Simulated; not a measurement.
# Ta2N (T1 sheet): the cost of one run

Program: an electronic-structure code. Level of theory: DFT PBE, with the methods named in each step. These are calculated values, not measurements.

## (1) The structure to begin with

It takes space group P-3m1 (No. 164, trigonal). The conventional cell has a = 3.090 Å, b = 3.090 Å, c = 18.344 Å, α = 90.00°, β = 90.00°, γ = 120.00°. N (site symmetry -3m) has 6 Ta at 2.13 Å in its first shell of neighbours. Ta (site symmetry 3m) is surrounded by 3 N at 2.13 Å.

Structure file:

```
CELL_PARAMETERS angstrom
3.08993 0.00000 0.00000
-1.54496 2.67596 0.00000
0.00000 0.00000 18.34390
ATOMIC_POSITIONS crystal
N 0.00000 0.00000 0.50000
Ta 0.33333 0.66667 0.56389
Ta 0.66667 0.33333 0.43611
```

The geometry comes from a relaxation by PAW.

Atoms are numbered in the order of the input: N1, Ta2, Ta3.

## (2) The relaxed sheet, LAPW

input.yaml

```yaml
crystal:
  lattice:
    - [3.0899281499, 0.0, 0.0]
    - [-1.544964075, 2.6759562737, 0.0]
    - [0.0, 0.0, 18.3439]
  atoms:
    - { symbol: "N", position: [0.0, 0.0, 0.5] }
    - { symbol: Ta, position: [0.3333333333, 0.6666666667, 0.5638864378] }
    - { symbol: Ta, position: [0.6666666667, 0.3333333333, 0.4361135622] }
kpoints:
  mp_grid: { grid: [15, 15, 1] }
  band_path:
    path:
      - [0.0, 0.0, 0.0]
      - [0.5, 0.0, 0.0]
      - [0.3333333333, 0.3333333333, 0.0]
      - [0.0, 0.0, 0.0]
      - [0.0, 0.0, 0.5]
      - [0.5, 0.0, 0.5]
      - [0.3333333333, 0.3333333333, 0.5]
      - [0.0, 0.0, 0.5]
      - [0.5, 0.0, 0.5]
    npoints: 14
scf:
  occupations: { method: fermi_dirac, width: 0.05 }
hamiltonian:
  xc: pbe
  pseudopotentials: { kind: all_electron, lapw: { basis_error: 0.001 } }
output:
  forces: true
  stress: true
  eigenvalues: true
  populations: true
  dos: { projected: true, de: 0.2, e_range: [-14, 8] }
efield:
  axis: 3
  amplitude: 0
  dipole_correction: true
```

On the command line:

```bash
> dft run input.yaml --threads 1 --pin off --max-ram 3584MiB --backend cpu --events-out ev --progress --plain --runs-dir out
```

**Question.** How long does this run take on 1 thread of Intel Xeon 6975P-C (Granite Rapids), shared host, and how much memory does it need?

About 2.6 min, with a peak of 0.74 GiB.
